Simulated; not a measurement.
Theory: DFT PBE, scalar-relativistic, plane waves, PAW, and for the lanthanide a 4f-in-core norm-conserving potential. All cells share a 690 eV cutoff and Γ-centred k meshes spaced about 0.3 Å⁻¹ or finer (0.25 for metals, 2π included). No spin polarisation in the final relaxations.

All energies are static (0 K, no zero-point motion). All come from trial cells, and lower structures may exist.

**Question.** These unrelaxed guesses for HoSiI4 are each relaxed within their symmetry. Order them by the energy at which they end, lowest first.
A.

```cif
data_structure
_symmetry_space_group_name_H-M 'P2/m'
_symmetry_Int_Tables_number 10
_cell_length_a 6.5723
_cell_length_b 4.9219
_cell_length_c 6.6043
_cell_angle_alpha 90.000
_cell_angle_beta 92.494
_cell_angle_gamma 90.000
_cell_volume 213.43
loop_
_atom_site_label
_atom_site_type_symbol
_atom_site_symmetry_multiplicity
_atom_site_Wyckoff_symbol
_atom_site_fract_x
_atom_site_fract_y
_atom_site_fract_z
_atom_site_occupancy
Ho1 Ho 1 h 0.50000 0.50000 0.50000 1
Si1 Si 1 a 0.00000 0.00000 0.00000 1
I1 I 2 m 0.67496 0.00000 0.70499 1
I2 I 2 n 0.81325 0.50000 0.21330 1
```

B.

```cif
data_structure
_symmetry_space_group_name_H-M 'P-6m2'
_symmetry_Int_Tables_number 187
_cell_length_a 3.9018
_cell_length_b 3.9018
_cell_length_c 15.5674
_cell_angle_alpha 90.000
_cell_angle_beta 90.000
_cell_angle_gamma 120.000
_cell_volume 205.24
loop_
_atom_site_label
_atom_site_type_symbol
_atom_site_symmetry_multiplicity
_atom_site_Wyckoff_symbol
_atom_site_fract_x
_atom_site_fract_y
_atom_site_fract_z
_atom_site_occupancy
Ho1 Ho 1 f 0.66667 0.33333 0.50000 1
Si1 Si 1 e 0.66667 0.33333 0.00000 1
I1 I 2 h 0.33333 0.66667 0.62596 1
I2 I 2 g 0.00000 0.00000 0.87812 1
```

C.

```cif
data_structure
_symmetry_space_group_name_H-M 'R3m:H'
_symmetry_Int_Tables_number 160
_cell_length_a 8.6874
_cell_length_b 8.6874
_cell_length_c 11.5444
_cell_angle_alpha 90.000
_cell_angle_beta 90.000
_cell_angle_gamma 120.000
_cell_volume 754.53
loop_
_atom_site_label
_atom_site_type_symbol
_atom_site_symmetry_multiplicity
_atom_site_Wyckoff_symbol
_atom_site_fract_x
_atom_site_fract_y
_atom_site_fract_z
_atom_site_occupancy
Ho1 Ho 3 a 0.33333 0.66667 0.01427 1
Si1 Si 3 a 0.33333 0.66667 0.80944 1
I1 I 9 b 0.16161 0.83839 0.11705 1
I2 I 3 a 0.33333 0.66667 0.51565 1
```

**Answer.** A (ends in P2/m, 0 meV/atom), B (ends in P-6m2, 43 meV/atom), C (ends in R3m, 140 meV/atom).

Weakly bound directions are ill-defined at this level, which has no dispersion term (P2/m, P-6m2), and this can change margins and order among such cells. Spin–orbit coupling, which can matter for I, is left out. In P2/m, P-6m2, R3m an odd number of valence electrons (the lanthanide is held trivalent, its 4f shell in the core) allows no gap without spin; another valence of the lanthanide, a larger cell or a magnetic state could open one. Cells relaxed within their symmetry can be saddle points. Some types were kept out of the candidates beforehand, so the set may lack a known form.

The lanthanide is trivalent by construction, without f bands, f moments or other valences.

Timing: 6 of the runs behind this (PBE cell relaxation; inputs of 6 atoms) took 2.1 to 18 min of wall time each (median 10 min), on 1 to 4 threads of Intel Xeon at 2.5 GHz (Skylake/Cascade Lake). Launch command of the longest: `dft run input.yaml --threads 1 --pin off --max-ram 2816MiB --backend cpu --events-out ev --progress --plain --runs-dir out`. The hosts were shared with other jobs. The program was a development build.
